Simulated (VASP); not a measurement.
# HfO₂: local potentials

HfO₂, P4_2/nmc (no. 137), 6 atoms in the cell. R2SCAN, local potentials; PAW potentials Hf_pv, O (PBE set).

## Input

INCAR.step1:
```
ALGO = Normal
EDIFF = 1E-6
ENCUT = 700
ISMEAR = 0
KPAR = 4
LASPH = True
LCHARG = False
LMAXMIX = 4
LMIXTAU = True
LREAL = False
LVHAR = True
LWAVE = True
METAGGA = R2SCAN
NBANDS = 31
NELM = 120
PREC = Accurate
SIGMA = 0.02
```

INCAR.step2, as INCAR.step1 but for:
```
- LVHAR = True
- LWAVE = True
+ ISTART = 1
+ LVTOT = True
+ LWAVE = False
```

KPOINTS:
```
Automatic mesh
0
Gamma
  11 11 8
  0 0 0
```

POSCAR:
```
HfO2
1.0
    3.5580193300      0.0000000000      0.0000000000
    0.0000000000      3.5580193300      0.0000000000
    0.0000000000      0.0000000000      5.1718612100
Hf O
2 4
Direct
    0.0000000000      0.0000000000      0.0000000000
    0.5000000000      0.5000000000      0.5000000000
    0.0000000000      0.5000000000      0.1972078800
    0.5000000000      0.0000000000      0.3027921200
    0.5000000000      0.0000000000      0.8027921200
    0.0000000000      0.5000000000      0.6972078800
```

Commands (each step's output is kept before the next begins):
```
cat potpaw_PBE.64/Hf_pv/POTCAR potpaw_PBE.64/O/POTCAR > POTCAR
cp INCAR.step1 INCAR
mpirun -np 4 vasp_std > vasp.out
mv LOCPOT LOCPOT.hartree
cp INCAR.step2 INCAR
mpirun -np 4 vasp_std > vasp.out
mv LOCPOT LOCPOT.total
```

## Result

- Top filled level over the potential at the emptiest point (eV): -5.50
- Mean exchange-correlation potential (eV): -12.53
- Exchange-correlation potential at the emptiest point (eV): -7.90

Limits: the top filled level is the valence top on the mesh where the run has a gap and the Fermi level where it has none, and both move with the k mesh; with a meta-GGA the file holds only the multiplicative part of the exchange-correlation potential.

VASP 6.6.1 took 430 s on 4 cores (AMD EPYC 7R43 (Zen 3)), a shared host.
